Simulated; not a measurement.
**What DFT gives for ZnCd2**

```
CELL_PARAMETERS angstrom
3.84063 0.03731 -0.01622
-1.88801 3.02804 0.05776
-0.02496 0.08822 5.82972
ATOMIC_POSITIONS crystal
Zn 0.94303 0.91027 0.97331
Cd 0.33777 0.59918 0.23776
Cd 0.73721 0.41199 0.75419
```

Level: PBE, no spin polarisation; 420 eV; 6×6×3 (shifted by 0.5, 0.5, 0 steps) mesh; fermi-dirac occupations (width 0.1 eV); the program, fixed geometry.

Problem. Describe some of the short contacts.

Solution. Zn–Cd at 2.02 Å: least valence density 0.88 e/Å³ and ELF 0.26 there. Both are smooth PAW fields, read partly inside the augmentation spheres.

Problem. Is there a gap?

Solution. It is a metal, with about 1.1 states/eV a cell as the mean within 0.25 eV of the Fermi level.

Problem. Give the Bader charges.

Solution. Bader charges in e: Zn +0.00, Cd -0.00. In the mean Zn gives up most and Cd takes most.

Problem. Which atom feels the largest force, and which way?

Solution. The largest is on Cd3: 9.05 eV/Å, components (0.36, -6.33, -6.46). It makes 174° with the line to a nearest neighbour, Zn1 at 2.02 Å, pointing away from it.

Problem. What is the formation energy?

Solution. 0.92 eV an atom against the elements' usual phases (free molecules for gases, crystals otherwise, with no correction for O₂ or N₂), so at this geometry it isn't bound against them. Relaxing would lower it.

Origin: a cell with some sites substituted, so it need not be a known compound. Caveats: the k mesh is coarse if the cell is a metal; atoms or cell far from equilibrium.

The run behind this (3 atoms in its input) needed 21 s of wall time on 2 threads (processor not recorded). The program was a development build.
